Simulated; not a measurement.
Method: DFT PBE, scalar-relativistic, plane waves, PAW. All cells share a 420 eV cutoff and Γ-centred k meshes spaced at most about 0.3 Å⁻¹ (about 0.25 or finer for metals, 2π included). Collinear spin in cells that started with moments and kept them past the coarse steps, no spin elsewhere.

Each of these unrelaxed guesses is relaxed in cell and atoms within its symmetry. A guess keeps its type if space group and coordination stay and the shape of the cell changes little (axis ratios within about 15 %, angles within 6°); the volume may change.

1. ZrTi3C2

```cif
data_structure
_symmetry_space_group_name_H-M 'P4mm'
_symmetry_Int_Tables_number 99
_cell_length_a 4.2443
_cell_length_b 4.2443
_cell_length_c 5.8250
_cell_angle_alpha 90.000
_cell_angle_beta 90.000
_cell_angle_gamma 90.000
_cell_volume 104.93
loop_
_atom_site_label
_atom_site_type_symbol
_atom_site_symmetry_multiplicity
_atom_site_Wyckoff_symbol
_atom_site_fract_x
_atom_site_fract_y
_atom_site_fract_z
_atom_site_occupancy
Zr1 Zr 1 a 0.00000 0.00000 0.55573 1
Ti1 Ti 2 c 0.00000 0.50000 0.95357 1
Ti2 Ti 1 b 0.50000 0.50000 0.16539 1
C1 C 1 a 0.00000 0.00000 0.94199 1
C2 C 1 b 0.50000 0.50000 0.45011 1
```

2. ScAl4As (collinear spin from parallel moments)

```cif
data_structure
_symmetry_space_group_name_H-M 'F-43m'
_symmetry_Int_Tables_number 216
_cell_length_a 7.7013
_cell_length_b 7.7013
_cell_length_c 7.7013
_cell_angle_alpha 90.000
_cell_angle_beta 90.000
_cell_angle_gamma 90.000
_cell_volume 456.77
loop_
_atom_site_label
_atom_site_type_symbol
_atom_site_symmetry_multiplicity
_atom_site_Wyckoff_symbol
_atom_site_fract_x
_atom_site_fract_y
_atom_site_fract_z
_atom_site_occupancy
Sc1 Sc 4 d 0.25000 0.25000 0.75000 1
Al1 Al 16 e 0.37578 0.12422 0.12422 1
As1 As 4 a 0.00000 0.00000 0.00000 1
```

3. Na2Nb2O

```cif
data_structure
_symmetry_space_group_name_H-M 'P-3m1'
_symmetry_Int_Tables_number 164
_cell_length_a 3.5885
_cell_length_b 3.5885
_cell_length_c 5.9793
_cell_angle_alpha 90.000
_cell_angle_beta 90.000
_cell_angle_gamma 120.000
_cell_volume 66.68
loop_
_atom_site_label
_atom_site_type_symbol
_atom_site_symmetry_multiplicity
_atom_site_Wyckoff_symbol
_atom_site_fract_x
_atom_site_fract_y
_atom_site_fract_z
_atom_site_occupancy
Na1 Na 2 d 0.66667 0.33333 0.77353 1
Nb1 Nb 2 d 0.66667 0.33333 0.37936 1
O1 O 1 a 0.00000 0.00000 0.00000 1
```

**Question.** Which guesses survive the relaxation?

**Answer.** Guess 2 keeps its type.

| guess | kept | start group | end group | V start (Å³/atom) | V end | b/a and c/a, end over start | nearest neighbours start | nearest neighbours end |
| --- | --- | --- | --- | --- | --- | --- | --- | --- |
| 1 | no | P4mm | P4/mmm | 17.5 | 13.9 | - | C 1/5, Ti 1/2, Zr 1 | C 6, Ti 2/4, Zr 2 |
| 2 | yes | F-43m | F-43m | 19.0 | 18.1 | 1.00, 1.00 | Al 6, As 16, Sc 16 | Al 6, As 16, Sc 16 |
| 3 | no | P-3m1 | P-3m1 | 13.3 | 20.1 | 1.00, 1.90 | Na 7, Nb 7, O 6 | Na 3, Nb 3, O 6 |

Neighbours count within 15 % of an atom's shortest distance; end groups are read at 0.02 Å (0.05 Å in metals).

A magnetic state wasn't ruled out in cells without spin, among them Na2Nb2O P-3m1. Cells relaxed within their symmetry can be saddle points.

In counts of neighbours, a slash parts the counts of unlike sites.

Run times: 3 of the runs behind this (PBE cell relaxation; inputs of 5 to 6 atoms) took 2.5 to 3.4 min of wall time each, on one thread of Intel Xeon at 2.5 GHz (Skylake/Cascade Lake). Launch command: `dft run input.yaml --threads 1 --pin off --max-ram 2560MiB --backend cpu --events-out ev --progress --plain --runs-dir out`. The hosts were shared, and the program was a development build.
